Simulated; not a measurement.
Here is an unrelaxed guess for AuCl2.

Space group P3m1 (No. 156). a = 3.792 Å, b = 3.792 Å, c = 5.655 Å, α = 90.00°, β = 90.00°, γ = 120.00°
```
atom  site  symmetry       x       y       z
  Au    1a       3m. 0.0000  0.0000  0.4117
  Cl    1a       3m. 0.0000  0.0000  0.0000
  Cl    1b       3m. 0.3333  0.6667  0.5516
```

Level of theory: DFT PBE+D3(BJ), scalar-relativistic, plane waves, PAW. Settings: cutoff 420 eV, Γ-centred mesh 6×6×4 on the computed 3-atom cell, Gaussian smearing of 0.10 eV; no spin polarisation.

Energies over the elements count from the elements' standard structures at the same level (Cl₂ as a molecule), with no fitted energy shifts.

Problem. Estimate its pressure, forces and energy as it stands.

Solution. The pressure is 9.3 GPa (the mean over three directions, positive in compression), the largest force is 1.32 eV/Å, and the energy is +0.21 eV/atom against the elements. The shortest distance is 2.33 Å.

Problem. Is it a good guess?

Solution. A rough one: relaxing gains about 0.33 eV/atom (the start's value is from the coarse mesh, so the gain is rough) in 18 ionic steps and ends at −0.12 eV/atom on the finer mesh. The symmetry goes from P3m1 (No. 156) to P-6m2 (No. 187). The volume per atom grows by 14.9 %, from 23.5 to 27.0 Å³. The shortest distance goes from 2.33 Å (Au–Cl) to 2.44 Å (Au–Cl). Conventional cell: a = 4.375 Å, c = 4.880 Å. Au is surrounded by 5 Cl at 2.44–2.53 Å; Cl on its first site has 2 Au at 2.44 Å; around Cl on its second site lie 3 Au at 2.53 Å.

The last run used a 12×12×10 mesh (in the run's order of axes) for its 3-atom cell and Gaussian smearing of 0.10 eV. Spin–orbit coupling, which can matter for Au, is left out. An odd number of electrons in the primitive cell allows no gap without spin; a larger cell or a magnetic state could open one. The relaxation can't lower the symmetry of the start, and the grade says only how near the guess is to its own end. A structure relaxed within its symmetry needn't be a true minimum. Another cell of AuCl2 relaxed alike, in Pm, lies 62 meV/atom lower, so this cell isn't the stable form at this level.

Wall-clock times with 3 atoms in the input, where recorded: PBE+D3(BJ) single point (3 runs), 7 to 29 s each; PBE+D3(BJ) cell relaxation (3 runs), 1.7 to 9.8 min each. They ran on one thread of Intel Xeon at 2.5 GHz (Skylake/Cascade Lake). Launch command: `dft run input.yaml --threads 1 --pin off --max-ram 2560MiB --backend cpu --events-out ev --progress --plain --runs-dir out`. The times give a sense of scale, and aren't a controlled comparison. The hosts were shared, so the times are rough. The program was a development build.
